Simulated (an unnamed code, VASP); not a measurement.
## ZrO2 in VASP and in the unnamed code

```
Zr O
1.0
     3.13090    0.00000    0.00000
    -1.56545    2.71144    0.00000
     0.00000    0.00000   29.69126
Zr O
1 2
Direct
  0.33333 0.66667 0.30312
  0.66667 0.33333 0.34205
  0.66667 0.33333 0.26419
```

Alike in both runs: task single point; functional r2SCAN; k mesh 12 × 12 × 1; no spin polarisation.

|  | VASP | unnamed code |
| --- | --- | --- |
| version | VASP 6.6.1 | unnamed code |
| potentials or method | VASP PAW PBE potentials, release 64 (Zr_sv, O) | plane waves, PAW |
| plane-wave cutoff (eV) | 520 | 500 |
| occupations | gaussian, width 0.01 eV | fixed |
| valence electrons in the cell | 24 | 24 |

VASP gave:

| Quantity | Value |
| --- | --- |
| gap on the k mesh at the Fermi level (eV) | 2.13 |

Q: Estimate the unnamed code's values.

A: gap on the k mesh at the Fermi level (eV): 2.14.

Caveats: the PAW data sets were made with another functional, which shifts forces and pressure a little (VASP). r2SCAN opens gaps a little over a GGA but as a rule still falls short of measured ones.

How long it took:

|  | VASP | unnamed code |
| --- | --- | --- |
| wall time | not given | 68 s |
| run on | 1 core | 4 threads |
| processor | Intel Xeon 6975P-C (Granite Rapids) | Arm Neoverse V1 |
| launch command | `mpirun -np 1 vasp_std > vasp.out` | `dft run input.yaml --threads 4 --pin off --max-ram 5529MiB --backend cpu --events-out ev --progress --plain --runs-dir out` |

Each run was timed once on a shared host, so it is rough. A run may also have computed things that aren't shown. The unnamed code was a development build.
